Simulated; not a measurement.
Level of theory: DFT PBE, scalar-relativistic, plane waves, PAW, and for the lanthanide a 4f-in-core norm-conserving potential. All cells share a 630 eV cutoff and Γ-centred k meshes spaced at most about 0.3 Å⁻¹ (about 0.25 or finer for metals, 2π included). No spin polarisation in the final relaxations.

Temperature and zero-point effects are left out. All come from trial cells, and lower structures may exist.

Question: Order these relaxed structures of DyPbC by energy, lowest first, with the energy over the lowest of them.
1.

Space group P6_3/mmc (No. 194). a = 4.243 Å, b = 4.243 Å, c = 8.044 Å, α = 90.00°, β = 90.00°, γ = 120.00°
| atom | site | symmetry | x | y | z |
| --- | --- | --- | --- | --- | --- |
| Dy | 2a | -3m. | 0.0000 | 0.0000 | 0.0000 |
| Pb | 2d | -6m2 | 0.3333 | 0.6667 | 0.7500 |
| C | 2c | -6m2 | 0.3333 | 0.6667 | 0.2500 |

2.

Space group P4/nmm:1 (No. 129). a = 4.444 Å, b = 4.444 Å, c = 6.766 Å, α = 90.00°, β = 90.00°, γ = 90.00°
```
atom  site  symmetry       x       y       z
  Dy    2c       4mm  0.0000  0.5000  0.8814
  Pb    2c       4mm  0.5000  0.0000  0.6289
   C    2a      -4m2  0.5000  0.5000  0.0000
```

3.

Space group P4/nmm:1 (No. 129). a = 4.033 Å, b = 4.033 Å, c = 7.736 Å, α = 90.00°, β = 90.00°, γ = 90.00°
```tsv
atom	site	symmetry	x	y	z
Dy	2c	4mm	0.5000	0.0000	0.6393
Pb	2a	-4m2	0.0000	0.0000	0.0000
C	2c	4mm	0.0000	0.5000	0.6570
```

4.

Space group P4/nmm:1 (No. 129). a = 4.816 Å, b = 4.816 Å, c = 6.052 Å, α = 90.00°, β = 90.00°, γ = 90.00°
```tsv
atom	site	symmetry	x	y	z
Dy	2a	-4m2	0.0000	0.0000	0.0000
Pb	2c	4mm	0.5000	0.0000	0.5408
C	2c	4mm	0.5000	0.0000	0.9164
```

Answer: 4 (0 meV/atom), 2 (135 meV/atom), 3 (479 meV/atom), 1 (722 meV/atom). Forms: 4 P4/nmm; 2 P4/nmm; 3 P4/nmm; 1 P6_3/mmc. Counting C atoms around Dy and Pb (those within 1.25 times the shortest such distance or 1.15 times the sum of covalent radii, 1.27 where that leaves under three; a plus sign parts nearer from farther groups; the shortest distance is added where it exceeds 1.18 times the sum of covalent radii): cell 4 has Dy 4, Pb 1; cell 2 has Dy 4, Pb 4 from 3.4 Å; cell 3 has Dy 1+4, Pb 4 from 3.3 Å; cell 1 has Dy 6 from 3.2 Å, Pb 3. Even the lowest lies +0.14 eV/atom against the elements.

Spin–orbit coupling, which can matter for Pb, is left out. Cells relaxed within their symmetry can be saddle points. Some types were kept out of the candidates beforehand, so the set may lack a known form.

The lanthanide is trivalent by construction, without f bands, f moments or other valences. The reference runs of the other elements, and any phases without the lanthanide, used 420 eV, which shifts energies against them by under 10 meV/atom. The lanthanide's reference is the lowest of its hcp, dhcp and fcc cells.

Cost: 4 of the runs behind this (PBE cell relaxation; inputs of 6 atoms) needed 2.4 to 5.5 min of wall time each, on one thread of Arm Neoverse V2. Launch command: `dft run input.yaml --threads 1 --pin off --max-ram 2560MiB --backend cpu --events-out ev --progress --plain --runs-dir out`. The hosts were shared, and the program was a development build.
